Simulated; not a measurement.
# What a trial cell of Mg₅Te₃ relaxes into

Theory: DFT PBE, scalar-relativistic, plane waves, PAW. Cutoff 420 eV, Gaussian smearing, Γ-centred meshes. Cell and atoms relax first on a coarse mesh, the cell is then made exact in the group found at 0.06 to 0.08 Å, and last on a converged mesh; the steps can't lower the symmetry of their start. No spin polarisation.

This trial cell of Mg₅Te₃ was written down by chemical analogy (P-3m1, No. 164). Its size is a guess.

```
Mg Te
1.0
     4.20000    0.00000    0.00000
    -2.10000    3.63731    0.00000
     0.00000    0.00000   12.20000
Mg Te
5 3
Direct
  0.66667 0.33333 0.61500
  0.00000 0.00000 0.50000
  0.33333 0.66667 0.38500
  0.33333 0.66667 0.13500
  0.66667 0.33333 0.86500
  0.33333 0.66667 0.73500
  0.66667 0.33333 0.26500
  0.00000 0.00000 0.00000
```

The zero of energy is the elements' standard structures at the same level; no fitted shifts are applied.

Q: Which structure results?

A: The symmetry stays P-3m1 (No. 164). The volume per atom grows by 20.5 %, from 23.3 to 28.1 Å³. The shortest distance goes from 2.80 Å (Mg–Mg) to 2.95 Å (Mg–Te). The ratio c/a of the conventional cell changes by a factor of 1.26. Conventional cell: a = 4.139 Å, c = 15.138 Å. Mg on a site of symmetry 3m is surrounded by 3 Te at 2.95 Å and 4 Mg at 3.35–3.49 Å; around Mg on a site of symmetry -3m lie 6 Mg at 3.35 Å; Mg on a second site of symmetry 3m has 6 Te at 2.96–2.97 Å and 1 Mg at 3.49 Å; Te on a site of symmetry 3m has 6 Mg at 2.95–2.97 Å; Te on a site of symmetry -3m has 6 Mg at 2.96 Å.

```cif
data_structure
_symmetry_space_group_name_H-M 'P-3m1'
_symmetry_Int_Tables_number 164
_cell_length_a 4.1389
_cell_length_b 4.1389
_cell_length_c 15.1381
_cell_angle_alpha 90.000
_cell_angle_beta 90.000
_cell_angle_gamma 120.000
_cell_volume 224.58
loop_
_atom_site_label
_atom_site_type_symbol
_atom_site_symmetry_multiplicity
_atom_site_Wyckoff_symbol
_atom_site_fract_x
_atom_site_fract_y
_atom_site_fract_z
_atom_site_occupancy
Mg1 Mg 2 d 0.66667 0.33333 0.65471 1
Mg2 Mg 1 b 0.00000 0.00000 0.50000 1
Mg3 Mg 2 d 0.33333 0.66667 0.11503 1
Te1 Te 2 d 0.33333 0.66667 0.76850 1
Te2 Te 1 a 0.00000 0.00000 0.00000 1
```

Q: How does it come out in energy, and is it a metal?

A: The formation energy is −0.48 eV/atom and the gap on the 12×12×2 mesh of the 8-atom cell is 0 eV (a metal).

It lies below the elements, which doesn't yet make it stable against other compounds or structures.

The last run used Gaussian smearing of 0.10 eV. Spin–orbit coupling, which can matter for Te, is left out. The reference form of Te is held partly by dispersion forces, which this level lacks. A later test with randomly moved atoms came back to the same energy, though modes that don't fit the test's cell weren't probed.

Time and hardware: of two of the runs behind this (PBE cell relaxation; inputs of 8 atoms), the shorter took 56 s of wall time and the longer 70 s, on one thread of Intel Xeon 6975P-C (Granite Rapids). Launch command: `dft run input.yaml --threads 1 --pin off --max-ram 2560MiB --backend cpu --events-out ev --progress --plain --runs-dir out`. The hosts were shared, so the times are rough. The program was a development build.
